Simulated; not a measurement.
Method: DFT PBE, scalar-relativistic, plane waves, PAW. Settings: cutoff 420 eV, Γ-centred meshes spaced at most about 0.3 Å⁻¹, and about 0.25 Å⁻¹ or finer for metals (2π included), Gaussian smearing. Spin is collinear in cells that carry moments; the others ran without spin or lost their moments.

These are static total energies at zero pressure.

Question: Which of these relaxed structures of Al2MoN3 is the lowest in energy?
A. (no moments) Space group R-3m (No. 166), trigonal, a = 5.584 Å, c = 7.644 Å. Al has 3 N at 2.05 Å and 1 Mo at 2.54 Å; Mo has 6 N at 2.05 Å and 2 Al at 2.54 Å; N has 2 Al at 2.05 Å and 2 Mo at 2.05 Å.
B. (parallel moments up to 1.2 μB) Space group P6/mmm (No. 191), hexagonal, a = 5.201 Å, c = 2.638 Å. Al is surrounded by 6 N at 2.00 Å, 2 Al at 2.64 Å, 3 Mo at 3.00 Å and 3 Al at 3.00 Å; Mo has 2 Mo at 2.64 Å, 12 N at 2.92 Å and 6 Al at 3.00 Å; N has 4 Al at 2.00 Å, 6 N at 2.60–2.64 Å and 4 Mo at 2.92 Å.

Answer: A. The other, B, lies 0.48 eV/atom higher. Counting N atoms around Al and Mo (those within 1.25 times the shortest such distance or 1.15 times the sum of covalent radii; the shortest distance is added where it is long for a bond): A has Al 3, Mo 6; B has Al 6, Mo 12 from 2.9 Å. Both come from invented guesses.

The magnetic state reached may not be the lowest. Cells relaxed within their symmetry can be saddle points. Some types were kept out of the candidates beforehand, so the set may lack a known form.
